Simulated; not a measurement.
**CaS and SnS: one element swapped**

```yaml
crystal:
  lattice:
    - [0.00000, 2.83464, 2.83464]
    - [2.83464, 0.00000, 2.83464]
    - [2.83464, 2.83464, 0.00000]
  atoms:
    - { symbol: Ca, position: [0.00000, 0.00000, 0.00000] }
    - { symbol: S, position: [0.50000, 0.50000, 0.50000] }
```

All energies were calculated with an electronic-structure code (r2SCAN; 500 eV; 8×8×8 Γ-centred mesh; fermi-dirac occupations of width 0.100 eV). Spin: none. Single points at fixed atoms.

Now every Ca is replaced by Sn on the same fractional sites, and the cell goes from 22.78 to 22.73 Å³ an atom (a = 4.006 Å, b = 4.006 Å, c = 4.006 Å, α = 60.00°, β = 60.00°, γ = 60.00°; 8×8×8 Γ-centred mesh, fermi-dirac occupations of width 0.043 eV).

Q: Give the results for both cells and read them.

A: The runs give:

| quantity | CaS | SnS |
| --- | --- | --- |
| gap on the mesh (eV) | 2.77 | 0.70 |
| pressure (GPa) | 0.9 | 5.0 |
| formation energy (eV/atom) | -2.459 | -0.367 |

Mean Bader charges in e: Ca +1.52 becomes Sn +1.05; S -1.52 → -1.05. Sn is more electronegative than Ca (Pauling 1.96 against 1.00) and has 2 outer electrons more; its site ends 0.46 e more negative; the S atoms balance it. The gap on the mesh goes from 2.77 to 0.70 eV. At these unrelaxed cells the formation energy of CaS is the lower, by 2.09 eV an atom.

Origins: CaS, a known structure type with other elements put in, at an estimated volume; SnS, a known structure type with other elements put in, at an estimated volume. An invented cell need not be a known compound.

Caveats: atoms and cells are not relaxed; no spin-orbit coupling, which can shift gaps by tenths of an eV; pressure is positive in compression; a dash marks a value that doesn't apply or isn't given.

Two timed runs behind this (inputs of 2 atoms) took 11 s of wall time each, on one thread (processor not recorded). The program was a development build.
